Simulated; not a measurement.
Ribbons are cut from the relaxed BAs monolayer (P-6m2, bond 1.94 Å, gap on the mesh 0.75 eV); N counts dimer lines (armchair) or zigzag chains, and the edge energy is per length, the mean of both edges over the sheet.

All numbers below come from DFT PBEsol, scalar-relativistic, plane waves, PAW.

Cutoff 420 eV, Gaussian smearing of 0.05 eV, energies at zero smearing, symmetry of each start kept, collinear spin where a moment is listed.

```json
{"start": "zigzag, N = 3", "atoms": "6", "k mesh": "1×1×16", "edge energy (eV/Å)": "0.527", "period (Å)": "3.346", "gap on the mesh (eV)": "0.07", "size of the moment (μB per cell)": "-"}
{"start": "zigzag, N = 3, edge spins started parallel", "atoms": "6", "k mesh": "1×1×16", "edge energy (eV/Å)": "0.499", "period (Å)": "3.335", "gap on the mesh (eV)": "0", "size of the moment (μB per cell)": "0.74"}
{"start": "armchair, N = 6", "atoms": "12", "k mesh": "1×1×6", "edge energy (eV/Å)": "0.390", "period (Å)": "5.622", "gap on the mesh (eV)": "0.86", "size of the moment (μB per cell)": "-"}
```

A dash: not computed, or not clear enough to read.

Gaps under about 0.2 eV rest on few k points and may close between them. Edges run without spin may have a lower magnetic state.

Cost: 3 runs of about 12 core-minutes in all, on Intel Xeon Platinum 8488C (Sapphire Rapids) (shared hosts).